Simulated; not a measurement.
**Trial structures of Mg5O: starts and ends**

The calculation used an electronic-structure code, DFT PBE, scalar-relativistic, plane waves, PAW. All cells share a 420 eV cutoff and Γ-centred k meshes spaced about 0.3 Å⁻¹ or finer (0.25 for metals, 2π included). No spin polarisation in the final relaxations.

Each guess was relaxed in cell and atoms at zero pressure, within the symmetry of its start. All energies are static (0 K, no zero-point motion). Coordination counts Mg atoms around O (those within 1.25 times the shortest such distance or 1.15 times the sum of covalent radii).

| guess | made from | start group | V start (Å³/atom) | end group | V end (Å³/atom) | coordination at the end | gap on mesh (eV) | E over the lowest end (meV/atom) |
| --- | --- | --- | --- | --- | --- | --- | --- | --- |
| 1 | a cell proposed by chemical analogy | P-3m1 | 16.0 | P-3m1 | 18.3 | O 6 | 0 | 48 |
| 2 | a cell proposed by chemical analogy | P3m1 | 17.2 | ? | ? | ? | ? | ? |
| 3 | a cell proposed by chemical analogy | P-3m1 | 16.9 | P-3m1 | 18.2 | O 6 | 0 | 0 |
| 4 | a cell proposed by chemical analogy | I4/mmm | 16.5 | I4/mmm | 18.3 | O 6 | 0 | 108 |
| 5 | a cell proposed by chemical analogy | P6_3/mmc | 16.0 | P6_3/mmc | 18.3 | O 6 | 0 | 44 |

Guess 2 as it starts:

Space group P3m1 (No. 156). a = 3.150 Å, b = 3.150 Å, c = 12.000 Å, α = 90.00°, β = 90.00°, γ = 120.00°
```json
{"atom": "Mg", "site": "1a", "symmetry": "3m.", "x": "0.0000", "y": "0.0000", "z": "0.0000"}
{"atom": "Mg", "site": "1b", "symmetry": "3m.", "x": "0.3333", "y": "0.6667", "z": "0.2350"}
{"atom": "Mg", "site": "1c", "symmetry": "3m.", "x": "0.6667", "y": "0.3333", "z": "0.8100"}
{"atom": "Mg", "site": "1a", "symmetry": "3m.", "x": "0.0000", "y": "0.0000", "z": "0.4300"}
{"atom": "Mg", "site": "1b", "symmetry": "3m.", "x": "0.3333", "y": "0.6667", "z": "0.6200"}
{"atom": "O", "site": "1b", "symmetry": "3m.", "x": "0.3333", "y": "0.6667", "z": "0.0650"}
```

Question: Fill in the missing row: what does this guess relax into, and where does it rank?

Answer: It ends in space group P3m1 (No. 156), with a = 3.240 Å, c = 13.213 Å, 20.0 Å³/atom and no gap. It lies 46 meV/atom over the lowest end, within the noise of guess 5 and within the noise of guess 1. Counting Mg atoms around O, this end has O 4 and the lowest (guess 3) has O 6.

```
Mg O
1.0
     3.23994    0.00000    0.00000
    -1.61997    2.80587    0.00000
     0.00000    0.00000   13.21298
Mg O
5 1
Direct
  0.00000 0.00000 0.02370
  0.33333 0.66667 0.22702
  0.66667 0.33333 0.80654
  0.00000 0.00000 0.41664
  0.33333 0.66667 0.61038
  0.33333 0.66667 0.07572
```

Formation energies are uncorrected and refer to the elements' standard structures at the same level (O₂ as a molecule).

Question: Is the lowest end bound against the elements?

Answer: Yes: its formation energy is −0.81 eV/atom. Whether it is stable depends on the other phases of the system, which aren't compared here.

The k mesh leaves some 4 meV/atom of noise in the energy of each metallic cell. Cells relaxed within their symmetry can be saddle points. A lower structure may well exist outside this small set. Some candidate types were left out of the draw beforehand, so a known form may be missing.

Timing: 10 of the runs behind this (PBE cell relaxation; inputs of 6 to 12 atoms) took 8 s to 2.3 min of wall time each (median 29 s), on one thread of Intel Xeon 6975P-C (Granite Rapids). Launch command: `dft run input.yaml --threads 1 --pin off --max-ram 2560MiB --backend cpu --events-out ev --progress --plain --runs-dir out`. The hosts were shared with other jobs. The program was a development build.
